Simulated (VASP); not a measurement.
# Nb: surface energy

Nb, slab, 10 atoms in the cell. PBE; PAW potentials Nb_sv (PBE set).

Crystal: Nb, Im-3m; Vacuum (Å): 12; k-point spacing in the plane (1/Å): 0.25; Face: (1 1 1); Atomic planes: 10; Free planes on each face: all; Starting cell: bulk cell relaxed first with the same functional.

## Input

INCAR.step1:
```
ALGO     = Normal         # electronic algorithm
EDIFF    = 1E-7           # SCF threshold, eV
ENCUT    = 440            # plane-wave cutoff, eV
GGA      = PE             # functional
ISMEAR   = 1              # smearing method
KPAR     = 8            
LASPH    = True           # aspherical terms in the spheres
LCHARG   = False          # write CHGCAR
LREAL    = False          # projectors in reciprocal space
LWAVE    = False          # write WAVECAR
NELM     = 120            # most SCF steps
PREC     = Accurate       # precision mode
SIGMA    = 0.1            # smearing width, eV
```

INCAR.step3, as INCAR.step1 but for:
```
+ DIPOL = 0.5 0.5 0.5
+ EDIFFG = -0.005
+ IBRION = 2
+ IDIPOL = 3
+ ISIF = 2
+ LDIPOL = True
+ LVACPOTAV = True
+ LVHAR = True
+ NSW = 80
```

KPOINTS.step1:
```
Automatic mesh
0
Gamma
  7 7 55
  0 0 0
```

KPOINTS.step2:
```
Automatic mesh
0
Gamma
  7 7 1
  0 0 0
```

POSCAR.step1:
```
Nb
1.0
    4.6745007210      0.0000000000      0.0000000000
   -2.3372503605      4.0482363744      0.0000000000
    2.3372503605      1.3494121248      0.9541784641
Nb
1
Direct
    0.0000000000      0.0000000000      0.0000000000
```

POSCAR.step2:
```
Nb
1.0
    4.6745007210      0.0000000000      0.0000000000
   -2.3372503605      4.0482363744      0.0000000000
    0.0000000000      0.0000000000     20.5876061784
Nb
10
Direct
    0.3333333333      0.1666666667      0.2914374769
    0.0000000000      0.5000000000      0.3377847043
    0.6666666667      0.8333333333      0.3841319316
    0.3333333333      0.1666666666      0.4304791590
    0.0000000000      0.5000000000      0.4768263864
    0.6666666666      0.8333333333      0.5231736136
    0.3333333333      0.1666666666      0.5695208410
    0.0000000000      0.4999999999      0.6158680684
    0.6666666666      0.8333333333      0.6622152957
    0.3333333333      0.1666666666      0.7085625231
```

Commands (each step's output is kept before the next begins):
```
cat potpaw_PBE.64/Nb_sv/POTCAR > POTCAR
cp INCAR.step1 INCAR
cp KPOINTS.step1 KPOINTS
cp POSCAR.step1 POSCAR
mpirun -np 8 vasp_std > vasp.out
rm WAVECAR CHG
cp KPOINTS.step2 KPOINTS
cp POSCAR.step2 POSCAR
mpirun -np 8 vasp_std > vasp.out
rm WAVECAR CHG
cp INCAR.step3 INCAR
mpirun -np 8 vasp_std > vasp.out
```

## Result

- Surface energy (J/m²): 2.39
- Surface energy, atoms not relaxed (J/m²): 2.69
- Work function, upper and lower face (eV): 3.79, 3.79

Work function: 3.79 eV on both faces.

Spacings from the top against the bulk: -21.8 %, -16.5 %, +9.8 %.

VASP 6.6.1 took 761 s on 8 cores (AMD EPYC 9R45 (Zen 5)), a shared host.
